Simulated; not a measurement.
Zr₅Cl: start and end of a relaxation

The guess for Zr₅Cl was proposed by analogy with related compounds (P4/mmm, No. 123). Its size is a guess.

start.cif

```cif
data_structure
_symmetry_space_group_name_H-M 'P4/mmm'
_symmetry_Int_Tables_number 123
_cell_length_a 3.5500
_cell_length_b 3.5500
_cell_length_c 10.7000
_cell_angle_alpha 90.000
_cell_angle_beta 90.000
_cell_angle_gamma 90.000
_cell_volume 134.85
loop_
_atom_site_label
_atom_site_type_symbol
_atom_site_symmetry_multiplicity
_atom_site_Wyckoff_symbol
_atom_site_fract_x
_atom_site_fract_y
_atom_site_fract_z
_atom_site_occupancy
Zr1 Zr 2 h 0.50000 0.50000 0.16667 1
Zr2 Zr 2 g 0.00000 0.00000 0.33333 1
Zr3 Zr 1 d 0.50000 0.50000 0.50000 1
Cl1 Cl 1 a 0.00000 0.00000 0.00000 1
```

These are results of DFT PBE, scalar-relativistic, plane waves, PAW, not measurements. Cutoff 420 eV, Gaussian smearing, Γ-centred meshes. Cell and atoms relax first on a coarse mesh, the cell is then made exact in the group found at 0.06 to 0.08 Å, and last on a converged mesh; the steps can't lower the symmetry of their start. No spin polarisation.

end.cif

```cif
data_structure
_symmetry_space_group_name_H-M 'P4/mmm'
_symmetry_Int_Tables_number 123
_cell_length_a 3.1730
_cell_length_b 3.1730
_cell_length_c 13.3459
_cell_angle_alpha 90.000
_cell_angle_beta 90.000
_cell_angle_gamma 90.000
_cell_volume 134.37
loop_
_atom_site_label
_atom_site_type_symbol
_atom_site_symmetry_multiplicity
_atom_site_Wyckoff_symbol
_atom_site_fract_x
_atom_site_fract_y
_atom_site_fract_z
_atom_site_occupancy
Zr1 Zr 2 h 0.50000 0.50000 0.16258 1
Zr2 Zr 2 g 0.00000 0.00000 0.32935 1
Zr3 Zr 1 d 0.50000 0.50000 0.50000 1
Cl1 Cl 1 a 0.00000 0.00000 0.00000 1
```

The symmetry stays P4/mmm (No. 123). The volume per atom stays near 22.4 Å³. The shortest distance goes from 3.08 Å (Zr–Cl and Zr–Zr) to 3.12 Å (Zr–Cl). The ratio c/a of the conventional cell changes by a factor of 1.40.

```yaml
Volume_per_atom: 22.39 Å³
Density: 6.08 g/cm³
Formation_energy: −0.18 eV/atom
Gap_on_the_10×10×4_mesh_of_the_6-atom_cell: 0 eV (a metal)
```

The zero of energy is the elements' standard structures at the same level (Cl₂ as a molecule); no fitted shifts are applied.

The last run used Gaussian smearing of 0.10 eV. Symmetry constrained the relaxation, so the result can be a saddle point. Another cell of the same search, in P-6m2, lies 118 meV/atom lower, so this cell isn't the stable form at this level.

Wall-clock times with 6 atoms in the input, where recorded: PBE single point, 41 s; PBE cell relaxation (3 runs), 1.8 to 2.8 min each. They ran on one thread of Intel Xeon at 2.5 GHz (Skylake/Cascade Lake). Launch command: `dft run input.yaml --threads 1 --pin off --max-ram 2560MiB --backend cpu --events-out ev --progress --plain --runs-dir out`. Each time covers all that its run computed. The hosts were shared with other jobs. The program was a development build.
